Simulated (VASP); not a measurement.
# YN: relaxation of the atoms with PBE

YN, a slab with vacuum:

```xyz
10
Lattice="3.4673 0.0000 0.0000 0.0000 4.9034 0.0000 0.0000 0.0000 20.9345" Properties=species:S:1:pos:R:3 pbc="T T T"
Y     0.0000    0.0000    7.0000
Y     1.7336    2.4517    8.7336
Y     0.0000    0.0000   10.4673
Y     1.7336    2.4517   12.2009
Y     0.0000    0.0000   13.9345
N     0.0000    2.4517    7.0000
N     1.7336    0.0000    8.7336
N     0.0000    2.4517   10.4673
N     1.7336    0.0000   12.2009
N     0.0000    2.4517   13.9345
```

The cell was built by a generator and needn't be a form met in nature.

* Program: VASP 6.6.1
* Task: relaxation of the atoms
* Functional: PBE
* Potentials or basis: VASP PAW PBE potentials, release 64 (Y_sv, N)
* Cutoff: 700 eV
* k mesh: 7 × 5 × 1
* Occupations: gaussian, width 0.03 eV
* Spin: no spin polarisation
* Dipole correction: yes
* Further INCAR settings: ALGO = Normal; EDIFF = 1e-06; IBRION = 2; EDIFFG = -0.01; NSW = 90

```yaml
Energy_gained_by_relaxing: 55.1 meV/atom
Ionic_steps: 13
Largest_force_after_relaxing: 0.004 eV/Å
Band_gap_on_the_k_mesh: 0.03 eV, direct
```

Forces in eV/Å, atoms in the order of the input:
```
Y    0.000  0.000 -0.004
Y    0.000  0.000 -0.002
Y    0.000  0.000  0.000
Y    0.000  0.000  0.002
Y    0.000  0.000  0.004
N    0.000  0.000  0.003
N    0.000  0.000  0.001
N    0.000  0.000  0.000
N    0.000  0.000 -0.001
N    0.000  0.000 -0.003
```

Step by step:
```tsv
step	energy change (eV)	largest force (eV/Å)	pressure (GPa)
1	0.0000	1.3670	-3.02
2	-0.3938	0.7749	-2.28
3	-0.5012	0.4506	-1.30
4	-0.5016	0.3968	-1.37
5	-0.5333	0.2490	-1.24
6	-0.5418	0.2017	-1.13
7	-0.5461	0.1097	-1.14
8	-0.5462	0.1204	-1.14
9	-0.5486	0.0921	-1.08
10	-0.5503	0.0585	-0.96
11	-0.5506	0.0268	-0.86
12	-0.5507	0.0104	-0.89
13	-0.5507	0.0041	-0.89
```

Final structure:
```xyz
10
Lattice="3.4673 0.0000 0.0000 0.0000 4.9034 0.0000 0.0000 0.0000 20.9345" Properties=species:S:1:pos:R:3 pbc="T T T"
Y     3.4673    0.0000    7.1124
Y     1.7336    2.4517    8.6655
Y     3.4673    4.9034   10.4673
Y     1.7336    2.4517   12.2689
Y     3.4673    0.0000   13.8221
N     3.4673    2.4517    7.1687
N     1.7336    4.9034    8.6387
N     3.4673    2.4517   10.4673
N     1.7336    0.0000   12.2958
N     0.0000    2.4517   13.7659
```

Levels at points of the mesh, in eV from the valence-band top:
```csv
k point,band 38,band 39,band 40,band 41,band 42,band 43
"(0.00, 0.00, 0.00)",-0.70,-0.60,0.00,0.03,0.65,0.85
```

Run time: 22 min on 4 MPI ranks on Intel(R) Xeon(R) Platinum 8488C (Sapphire Rapids), with other jobs on the host, peak memory 0.74 GiB a rank.
